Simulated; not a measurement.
BeBr2, settings compared

Run with:

```bash
dft run input.yaml --threads 1 --pin off --max-ram 2560MiB --backend cpu --events-out ev --progress --plain --runs-dir out
```

Input:

```yaml
crystal:
  lattice:
    - [3.629357, 0.0, 0.0]
    - [-1.814678, 3.143118, 0.0]
    - [0.0, -2.095408, 5.917385]
  atoms:
    - { symbol: Be, position: [0.0, 0.0, 0.0] }
    - { symbol: Br, position: [0.25, 0.5, 0.75] }
    - { symbol: Br, position: [0.75, 0.5, 0.25] }
  symmetry: { tolerance: 0.0003 }
kpoints:
  mp_grid: { grid: [6, 6, 6], shift: [0, 0, 0] }
magnetization:
  spin_polarized: false
scf:
  occupations: { method: fermi_dirac }
hamiltonian:
  pseudopotentials: { kind: paw }
  xc: pbe
basis:
  ecutwfc: 420
output:
  forces: true
  stress: true
  eigenvalues: true
```

Origin of the cell: a known structure type with other elements, at an estimated volume, so it need not be a known compound.

The smearing width isn't typed, so it takes its default of 0.1 eV.

Output of this run (shortened):

```
SCF iter   1: F=—  HF=-5661.081680 eV  Δρ=1.23e-3  dr2=2.35e-3
SCF iter   2: F=—  HF=-5661.081260 eV  Δρ=6.58e-4  dr2=3.93e-4
SCF iter   3: F=—  HF=-5661.081228 eV  Δρ=3.66e-4  dr2=4.46e-5
SCF iter   4: F=—  HF=-5661.081266 eV  Δρ=6.82e-5  dr2=1.75e-6
SCF iter   5: F=-5661.081269 eV  HF=-5661.081269 eV  Δρ=1.26e-5  dr2=6.45e-8
SCF iter   6: F=-5661.081269 eV  HF=-5661.081269 eV  Δρ=8.44e-7  dr2=4.98e-10
SCF 1 converged in 6 iterations: F = -5661.081269 eV  dr2 = 4.98e-10
SCF converged after 6 iterations
Free energy (F): -5661.081269 eV
Harris-Foulkes:  -5661.081269 eV  (|F-HF|=9.73e-11)
Internal energy: -5661.081269 eV  (E = F + TS)
E sigma→0 (E₀):  -5661.081269 eV
Entropy (-TS):   -0.000000 eV (-0.000 meV/atom)
Fermi energy:    5.100245 eV
--- Per-component energies (eV) ---
  E_band       = -25.631036
  E_kinetic    = 280.808988
  E_local      = -390.870022  (includes V_loc(G=0)·N_el)
  E_nonlocal   = 144.090601
  E_hartree    = 94.608114
  E_xc         = -545.875503
  E_vxc        = -224.379676  (∫ρ·V_xc dr)
  E_paw        = -4552.624773  (= ΣΔE_a)
  E_vpaw       = -24.497110  (= ΣTr[D̂ρ^β])
  E_aug_tail   = -0.000001  (compensation charges beyond the density's cutoff)
  E_ewald      = -691.218672
  E_smearing   = -0.000000  (= −TS)
  Σ components = -5661.081269   (vs F -5661.081269, Δ=0.00e0)
--- Forces (eV/Å), atoms counted from 1 ---
  atom   1  Be    -0.000000    -0.000000     0.000000
  atom   2  Br     0.000000     0.000000     1.276847
  atom   3  Br    -0.000000    -0.000000    -1.276847
  max |Σ_I F_I| component: 2.22e-16 eV/Å
--- Stress (GPa, compression-positive) ---
       -4.463645      -0.000000       0.000000
        0.000000      -4.463645       0.000000
        0.000000       0.000000      -4.286247
  P = ⅓ Tr σ = -4.4045 GPa (-44.045 kbar)
```

The same input was run again with these changes:

1. `scf.mixing.preconditioner` default → kerker
2. `kpoints.mp_grid.shift` [0, 0, 0] → [0.5, 0.5, 0.5]
3. `accuracy` default → medium
4. `accuracy` default → "yes please"; `scf.max_iter` default → 75

```json
{"run": "base", "end": "converged", "SCF iterations": "6", "P (GPa)": "-4.40", "max force component (eV/Å)": "1.277", "gap on mesh (eV)": "3.46", "moment (μB)": "–", "ΔE(σ→0) (meV/atom)": "0"}
{"run": "1", "end": "converged", "SCF iterations": "6", "P (GPa)": "-4.40", "max force component (eV/Å)": "1.277", "gap on mesh (eV)": "3.46", "moment (μB)": "–", "ΔE(σ→0) (meV/atom)": "0.00"}
{"run": "2", "end": "converged", "SCF iterations": "6", "P (GPa)": "-4.43", "max force component (eV/Å)": "1.276", "gap on mesh (eV)": "3.61", "moment (μB)": "–", "ΔE(σ→0) (meV/atom)": "-0.74"}
{"run": "3", "end": "converged", "SCF iterations": "6", "P (GPa)": "-4.40", "max force component (eV/Å)": "1.277", "gap on mesh (eV)": "3.46", "moment (μB)": "–", "ΔE(σ→0) (meV/atom)": "0.00"}
{"run": "4", "end": "input refused", "SCF iterations": "0", "P (GPa)": "–", "max force component (eV/Å)": "–", "gap on mesh (eV)": "–", "moment (μB)": "–", "ΔE(σ→0) (meV/atom)": "–"}
```

Energies are compared only where functional, datasets, charge and starting cell are the same.

Run 2: the k mesh keeps only part of the crystal's symmetry.

The base run ran for 1.4 s on 1 thread of Arm Neoverse V2, with other jobs on the host, peak memory 0.3 GiB, from the program's own first density.
